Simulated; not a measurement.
## Ra₂HN (space group R-3m, from a cell of Ba2HN)

Level of theory: DFT, PBE, scalar-relativistic, no spin polarisation; plane waves to 600 eV with PAW datasets, Γ-centred 6×6×6 mesh, 0.05 eV Gaussian smearing; PAW files: the program's generated set soft_2.

```xyz
4
Lattice="2.0746 1.1978 7.1372 -2.0746 1.1978 7.1372 0.0000 -2.3955 7.1372" Properties=species:S:1:pos:R:3 pbc="T T T"
Ra    0.0000    0.0000    5.1346
Ra    0.0000    0.0000   16.2768
H     0.0000    0.0000    0.0000
N     0.0000    0.0000   10.7057
```

The cell came from substitution into a structure type; whether the compound takes it is for experiment to say.

The cell is relaxed to zero pressure at this level.

Elastic constants come from the stress of slightly strained cells with relaxed atoms, in GPa, Voigt order xx, yy, zz, yz, xz, xy in the Cartesian frame of the vectors above.

```
62.5 20.2 14.4  4.7  0.0  0.0
20.2 62.5 14.4 -4.7  0.0  0.0
14.4 14.4 47.5  0.0  0.0  0.0
 4.7 -4.7  0.0 16.1  0.0  0.0
 0.0  0.0  0.0  0.0 16.1  4.7
 0.0  0.0  0.0  0.0  4.7 21.2
```

Task: Work out the Voigt, Reuss and Hill moduli.

Result: Voigt: K = (C11 + C22 + C33 + 2(C12 + C13 + C23))/9 = 30 GPa, G = (C11 + C22 + C33 − C12 − C13 − C23 + 3(C44 + C55 + C66))/15 = 18.9 GPa. Reuss, from the compliances S = C⁻¹: K = 29 GPa, G = 17.5 GPa. Hill means: K = 30 GPa, G = 18.2 GPa.

Task: And Young's modulus, Poisson's ratio, Pugh's ratio and the anisotropy?

Result: E = 9KG/(3K + G) = 45 GPa, ν = (3K − 2G)/(6K + 2G) = 0.24, K/G = 1.63 (under the 1.75 that Pugh's rule, made for metals, takes as the line between brittle and ductile), universal anisotropy index 5G_V/G_R + K_V/K_R − 6 = 0.42. The eigenvalues of C are 13.3, 14.5, 24, 38, 44, 92 GPa, all positive.

Task: What sound velocities and Debye temperature follow for a polycrystal?

Result: With a density of 7.288 g/cm³ (mean mass 116.8 u, 26.60 Å³/atom), K = 29.66 and G = 18.23 GPa from the unrounded constants, v_l = √((K + 4G/3)/ρ) = 2720 m/s and v_t = √(G/ρ) = 1580 m/s. The mean [(1/v_l³ + 2/v_t³)/3]^(−1/3) is 1750 m/s, and θ_D = (ħ/k_B)(6π²/V)^(1/3) v_m ≈ 180 K, with V the volume an atom. This is the low-temperature, elastic estimate.

The equation of state, an independent route, gives B0 = 29 GPa; its match is the Reuss value, 29 GPa, which holds for uniform pressure.

Run time: 2.6 min on 2 threads of Intel(R) Xeon(R) Platinum 8488C (Sapphire Rapids), with other jobs on the host, peak memory 1.1 GiB.

No spin–orbit coupling, a notable omission for heavy elements.
